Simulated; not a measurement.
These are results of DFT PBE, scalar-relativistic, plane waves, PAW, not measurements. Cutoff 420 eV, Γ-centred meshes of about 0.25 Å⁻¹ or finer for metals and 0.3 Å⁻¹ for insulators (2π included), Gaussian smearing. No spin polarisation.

These relaxed cells of ZnCd2Te3 both derive from the zinc-blende structure, more or less distorted, and differ in how Zn and Cd are arranged on its sites.

Cell 1.

```xyz
6
Lattice="4.5715 0.0000 0.0000 -2.2858 3.9590 0.0000 0.0000 0.0000 11.2565" Properties=species:S:1:pos:R:3 pbc="T T T"
Zn    0.0000    0.0000   11.2464
Cd    2.2858    1.3197    7.5935
Cd    0.0000    2.6394    3.7009
Te    0.0000    2.6394    6.5519
Te    2.2858    1.3197   10.4519
Te    0.0000    0.0000    2.6671
```

Cell 2.

```xyz
12
Lattice="3.9589 -6.8713 0.0000 3.9589 6.8713 0.0000 -2.6114 0.0000 7.4595" Properties=species:S:1:pos:R:3 pbc="T T T"
Zn    3.9611   -5.7715    0.0055
Zn    2.6554    5.7715    3.7352
Cd    1.3535   -1.1576    7.4593
Cd    3.9534    3.4881    0.0019
Cd    2.6592    1.1576    3.7295
Cd    2.6477   -3.4881    3.7317
Te    2.5394    1.1581    0.8753
Te    6.6405   -1.0319    1.0340
Te    2.7046   -3.5680    0.8807
Te    5.3348    1.0319    4.7638
Te    1.2337   -1.1581    4.6051
Te    1.3989    3.5680    4.6105
```

Question: Which ordering is lower in energy, and by how much?

Answer: Cell 2 (Cc) is lower; cell 1 (P3m1) lies 11 meV/atom higher. Cell 2, 33.8 Å³/atom, gap 0.70 eV on its mesh: Zn is surrounded by 4 Te at 2.68–2.70 Å; Cd on its first site is surrounded by 4 Te at 2.86–2.87 Å; Cd on its second site is surrounded by 4 Te at 2.85–2.87 Å; Te on its first site is surrounded by 1 Zn at 2.68 Å and 3 Cd at 2.86 Å; 2 more sites not described. Cell 1, 34.0 Å³/atom, gap 0.58 eV on its mesh: Zn has 4 Te at 2.68–2.76 Å; Cd on its first site is surrounded by 4 Te at 2.84–2.86 Å; Cd on its second site has 4 Te at 2.83–2.85 Å; Te on its first site is surrounded by 4 Cd at 2.84–2.85 Å; 2 more sites not described.

Spin–orbit coupling, which can matter for Te, is left out. Kohn–Sham gaps at this level usually fall short of measured ones. The missing spin–orbit coupling can work the other way here. With atoms moved at random, cell 2 came back. Cell 1 had no clear such test and can be a saddle point. Other orderings may lie lower.

Of two of the runs behind this (PBE cell relaxation; inputs of 6 to 12 atoms), the shorter took 7.9 min of wall time and the longer 11 min, on one thread of Arm Neoverse V2. Launch command: `dft run input.yaml --threads 1 --pin off --max-ram 2560MiB --backend cpu --events-out ev --progress --plain --runs-dir out`. The hosts were shared with other jobs. The program was a development build.
